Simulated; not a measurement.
## Charge transition levels of Sb started on a C site in zincblende SiC

Supercell of 64 atoms (a = 8.714 Å, b = 8.714 Å, c = 8.714 Å, α = 90.00°, β = 90.00°, γ = 90.00°), the single k point (¼, ¼, ¼) without its symmetry partners, the program with PAW and plane waves, without spin–orbit coupling. Each charge state was relaxed with PBEsol; where several starts ran, each row takes the lowest. The valence top and gap of the host come from its small cell on a dense mesh, with the band extrema sought between the mesh points, lined up by the mean potential. Energies hold the monopole and alignment terms (assumed dielectric constant 9.7) and put the Fermi level at the host's valence top.

PBEsol (host gap 1.24 eV):

```csv
charge,energy less that of q = +2 (eV),moment (μB),nearest atoms to the placed atom or the middle of the vacant sites (Å)
+2,0.000,1.0,"Si 2.31, Si 2.31, Si 2.32, Si 2.36"
+1,-0.108,0 (no spin),"Si 2.30, Si 2.30, Si 2.30, Si 2.31"
0*,1.600,1.0,"Si 2.32, Si 2.32, Si 2.32, Si 2.32"
−1*,3.697,0 (no spin),"Si 2.33, Si 2.34, Si 2.34, Si 2.34"
```

(1) Where do the PBEsol transition levels lie? A level (q/q′) is [E(q′) − E(q)]/(q − q′).

* the charge sits partly or wholly in a band of the host, so this cell can't place a level with this state, and a match or miss with it says little.

A level within a few tenths of an eV of an edge may be shallow, or near the edge only because that functional's gap is too small. A cell of this size at one k point can't place a shallow carrier.

By PBEsol the host's top filled band at this k point lies 0.20 eV below the valence top and its lowest empty band 0.92 eV above the conduction edge. A charge in those bands shifts the levels by as much, and the point-charge term doesn't apply to it.

A level outside the gap means that one of its two charge states isn't stable for a Fermi level in the gap, in this cell.

Answers

(1) Among the charges computed, from the valence top: (+2/+1) at -0.11 eV, below the gap; (+1/0) at 1.71 eV (with a starred state), above the gap; (0/−1) at 2.10 eV (with a starred state), above the gap.

The results suggest that Sb placed on the carbon site acts as a donor, with +1 the favoured charge across the gap among the states computed. Electron counting explains this: Sb brings one valence electron more than the carbon it replaces, and once that electron is lost, the four that remain can fill the bonds to silicon as carbon's did. Taking a further electron would have to break into these bonding states, which probably lie close to the valence band. The calculation doesn't settle whether +2 can occur in p-type material, nor how deep the donor level is.

The listed Si distances in the +1 state, 2.30 to 2.31 Å, are much longer than a Si–C bond yet shorter than a normal Sb–Si bond. The large Sb atom thus pushes its neighbours outward, while the stiff carbide lattice keeps it under compression. Such strain should count against this site and favour the roomier silicon site, but energies relative to another charge state of the same defect can't test that preference.

Time and hardware: 8 of the runs behind this (inputs of 2 to 64 atoms) took 2 to 57 s of wall time each (median 4.9 s), on 7 to 8 threads of Arm Neoverse V2, plus one NVIDIA GB300 GPU for 6 of the runs. Of these: PBEsol single point (4 runs, 2 atoms), 2 to 2.9 s each on one NVIDIA GB300 GPU, with 8 threads; PBEsol relaxation (2 runs, 64 atoms), 6.9 to 57 s each on 7 to 8 threads, plus one NVIDIA GB300 GPU for one of the runs. Launch command of the longest: `dft run in.yaml --threads 7 --pin off --max-ram 13300MiB --runs-dir r --events-out ev --progress --plain`. The times give a sense of scale, and aren't a controlled comparison. The machines were shared, and the program was a development build.
